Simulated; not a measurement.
# Structure relaxation of Zr2Al3

All numbers below come from DFT PBE, scalar-relativistic, plane waves, PAW. Cutoff 420 eV, Γ-centred k mesh, Gaussian smearing, no spin polarisation in the final step.

Zr2Al3 was placed on the corundum structure type (R-3c, No. 167), with Zr in place of Al, Al in place of O, at a guessed volume.

```
Zr Al
1.0
     3.09874    1.78906    5.64017
    -3.09874    1.78906    5.64017
     0.00000   -3.57811    5.64017
Zr Al
4 6
Direct
  0.85218 0.85218 0.85218
  0.64782 0.64782 0.64782
  0.14782 0.14782 0.14782
  0.35218 0.35218 0.35218
  0.05625 0.44375 0.75000
  0.75000 0.05625 0.44375
  0.44375 0.75000 0.05625
  0.94375 0.55625 0.25000
  0.25000 0.94375 0.55625
  0.55625 0.25000 0.94375
```

Cell and atoms relax at zero pressure; the relaxation can't lower the symmetry of the start. After a coarse first stage the cell is made exact in the group found at 0.06 Å.

Energies over the elements count from the elements' standard structures at the same level, with no empirical corrections.

Question: Describe the relaxed structure.

Answer: It keeps R-3c (No. 167), but not the shape of the type it started on. Conventional cell: a = 5.035 Å, c = 29.478 Å. Zr has 3 Zr at 2.91 Å and 6 Al at 2.93–3.02 Å; Al is coordinated by 6 Al at 2.89–2.92 Å and 4 Zr at 2.93–3.02 Å.

Space group R-3c:H (No. 167). a = 5.035 Å, b = 5.035 Å, c = 29.478 Å, α = 90.00°, β = 90.00°, γ = 120.00°
| atom | site | symmetry | x | y | z |
| --- | --- | --- | --- | --- | --- |
| Zr | 12c | 3. | 0.6667 | 0.3333 | 0.1686 |
| Al | 18e | .2 | 0.6646 | 0.6667 | 0.4167 |

Question: What are its volume, energy, density and gap?

Answer: The volume per atom is 21.57 Å³, the density is 4.05 g/cm³ and the energy over the elements is 0.22 eV/atom. The gap on the 12×12×12 mesh is 0 eV (a metal).

The final run used a 12×12×12 mesh on its 10-atom cell and 0.10 eV smearing. For metals, differences of a few meV/atom aren't resolved. A structure relaxed within its symmetry needn't be a true minimum.

Cost: 4 runs of about 5.8 core-minutes in all, on Intel Xeon 6975P-C (Granite Rapids) (shared hosts).